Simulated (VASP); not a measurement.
**Mg2Sn in VASP 6.6.1, single-point calculation**

INCAR

```
LASPH = .TRUE.
EDIFF = 1E-7
NBANDS = 16
NSW = 0
ENCUT = 520
IBRION = -1
AMIX = 0.2
ISIF = 2
LCHARG = .FALSE.
LREAL = .FALSE.
BMIX = 0.0001
LWAVE = .FALSE.
SIGMA = 0.02
ISMEAR = -1
PREC = Accurate
NELM = 81
GGA = PE
```

KPOINTS

```
KPOINTS created by Atomic Simulation Environment
0
Gamma
6 6 6
0 0 0
```

POSCAR

```
Sn Mg
 1.0000000000000000
     0.1351974113000000    3.3799352820999999    3.3799352820999999
     3.3799352820999999    0.1351974113000000    3.3799352820999999
     3.3799352820999999    3.3799352820999999    0.1351974113000000
 Sn  Mg
   1   2
Cartesian
 -0.0000000000000000  0.0000000000000000 -0.0000000000000000
  1.7032737267218507  1.7032737267218510  1.7032737267218510
  5.1917942487781508  5.1917942487781508  5.1917942487781499
```

The recommended PBE PAW datasets give the neutral cell 18 valence electrons.

Command

```
mpirun -np 1 vasp_std
```

OSZICAR

```
N       E                     dE             d eps       ncg     rms          rms(c)
DAV:   1     0.955253095636E+02    0.95525E+02   -0.84135E+03  1024   0.119E+03
DAV:   2     0.178118739384E+00   -0.95347E+02   -0.92812E+02  1088   0.304E+02
DAV:   3    -0.739213030085E+01   -0.75702E+01   -0.75454E+01  1384   0.755E+01
DAV:   4    -0.758211420916E+01   -0.18998E+00   -0.18996E+00  1192   0.129E+01
DAV:   5    -0.758998605415E+01   -0.78718E-02   -0.78718E-02  1568   0.237E+00    0.341E+00
DAV:   6    -0.741828008184E+01    0.17171E+00   -0.91922E-02  1312   0.140E+00    0.256E+00
DAV:   7    -0.729552421110E+01    0.12276E+00   -0.31785E-01  1264   0.245E+00    0.904E-01
DAV:   8    -0.729396593162E+01    0.15583E-02   -0.44707E-02  1312   0.264E+00    0.355E-01
DAV:   9    -0.729344303167E+01    0.52290E-03   -0.53724E-03  1288   0.349E-01    0.210E-01
DAV:  10    -0.729310902461E+01    0.33401E-03   -0.16514E-03  1240   0.495E-01    0.179E-02
DAV:  11    -0.729310745071E+01    0.15739E-05   -0.56311E-05  1352   0.480E-02    0.187E-02
DAV:  12    -0.729310665564E+01    0.79507E-06   -0.21786E-06  1360   0.159E-02    0.255E-02
DAV:  13    -0.729310313071E+01    0.35249E-05   -0.10338E-05  1240   0.337E-02    0.327E-03
DAV:  14    -0.729310279209E+01    0.33861E-06   -0.17393E-06  1256   0.848E-03    0.106E-03
DAV:  15    -0.729310264811E+01    0.14398E-06   -0.15934E-07  1112   0.260E-03    0.113E-03
DAV:  16    -0.729310250964E+01    0.13848E-06   -0.23745E-08   584   0.149E-03    0.401E-04
DAV:  17    -0.729310251919E+01   -0.95527E-08   -0.13942E-08   632   0.134E-03
   1 F= -.72931025E+01 E0= -.72928705E+01  d E =-.463961E-03
```

From OUTCAR

```
k-points           NKPTS =     32   k-points in BZ     NKDIM =     32   number of bands    NBANDS=     16

   NELECT =      18.0000    total number of electrons

   dimension x,y,z NGX =    36 NGY =   36 NGZ =   36
   dimension x,y,z NGXF=    72 NGYF=   72 NGZF=   72

  energy-cutoff  :      520.00
  volume of cell :       72.59
      direct lattice vectors                 reciprocal lattice vectors
     0.135197411  3.379935282  3.379935282    -0.157117136  0.151074169  0.151074169
     3.379935282  0.135197411  3.379935282     0.151074169 -0.157117136  0.151074169
     3.379935282  3.379935282  0.135197411     0.151074169  0.151074169 -0.157117136

 k-points in reciprocal lattice and weights: KPOINTS created by Atomic Simulation Env
   0.00000000  0.00000000  0.00000000       0.005
   0.16666667  0.00000000  0.00000000       0.028
   0.33333333  0.00000000  0.00000000       0.028
   0.50000000  0.00000000  0.00000000       0.014
   0.16666667  0.16666667  0.00000000       0.028
   0.33333333  0.16666667  0.00000000       0.056
   0.50000000  0.16666667 -0.00000000       0.056
  -0.33333333  0.16666667  0.00000000       0.056
   ...

 E-fermi :   4.6493

 k-point     1 :       0.0000    0.0000    0.0000
  band No.  band energies     occupation
      1     -16.2558      2.00000
      2     -16.2558      2.00000
      3     -16.2539      2.00000
      4     -16.2083      2.00000
      5     -16.2083      2.00000
      6      -4.6632      2.00000
      7       4.4219      1.99998
      8       4.8956      0.00001
      9       4.8956      0.00001
     10       5.9954      0.00000
     11       7.0829      0.00000
     12       7.2176      0.00000
     13       7.2176      0.00000
     14       9.2561      0.00000
     15      10.3147      0.00000
     16      10.3147      0.00000

 k-point     2 :       0.1667    0.0000    0.0000
  band No.  band energies     occupation
      1     -16.2557      2.00000
      2     -16.2547      2.00000
      3     -16.2526      2.00000
      4     -16.2084      2.00000
      5     -16.2077      2.00000
      6      -4.4167      2.00000
      7       2.9689      2.00000
      8       4.1690      2.00000
      9       4.5430      1.99022
     10       6.1217      0.00000
     11       7.1643      0.00000
     12       7.5974      0.00000
     13       8.5460      0.00000
     14       9.2035      0.00000
     15       9.3620      0.00000
     16       9.8791      0.00000

 k-point     3 :       0.3333    0.0000    0.0000
  band No.  band energies     occupation
      1     -16.2557      2.00000
      2     -16.2527      2.00000
      3     -16.2502      2.00000
      4     -16.2084      2.00000
      5     -16.2062      2.00000
      6      -3.7560      2.00000
      7       0.8075      2.00000
      8       3.8108      2.00000
      9       4.0855      2.00000
     10       5.6469      0.00000
     11       7.1361      0.00000
     12       7.2705      0.00000
     13       9.0085      0.00000
     14       9.4968      0.00000
     15      10.5229      0.00000
     16      11.1032      0.00000

 ...

  Total        1.8806443      1.8806443      1.8806443     -0.6811786     -0.6811786     -0.6811786
  in kB       41.5068186     41.5068186     41.5068186    -15.0339728    -15.0339728    -15.0339728
  external PRESSURE =      41.5068186 kB  Pullay stress =       0.0000000 kB

 POSITION                                       TOTAL-FORCE (eV/Angst)
 -----------------------------------------------------------------------------------
      0.00000      0.00000      0.00000         0.000000     -0.000000      0.000000
      1.70327      1.70327      1.70327        -0.019693     -0.019693     -0.019693
      5.19179      5.19179      5.19179         0.019693      0.019693      0.019693
 -----------------------------------------------------------------------------------
    total drift:                                0.000000      0.000000      0.000000

  FREE ENERGIE OF THE ION-ELECTRON SYSTEM (eV)
  ---------------------------------------------------
  free  energy   TOTEN  =        -7.2931025192 eV

  energy  without entropy=       -7.2926385585  energy(sigma->0) =       -7.29287054
```

It converged. Results: gap between bands v and c on the k mesh -0.42 eV (bands overlap: a metal); least direct gap on the k mesh 1.10 eV; pressure 4.2 GPa; largest force 0.03 eV/Å. Band v is the last that the valence electrons fill when counted band by band, and c is the next.

On sound settings PBE gives a gap of -0.42 eV on its mesh and a pressure of 4.2 GPa for the intended cell.

The run took about 34 s on one core of a shared host (Intel Xeon Platinum 8488C) and held 0.22 GiB at most.
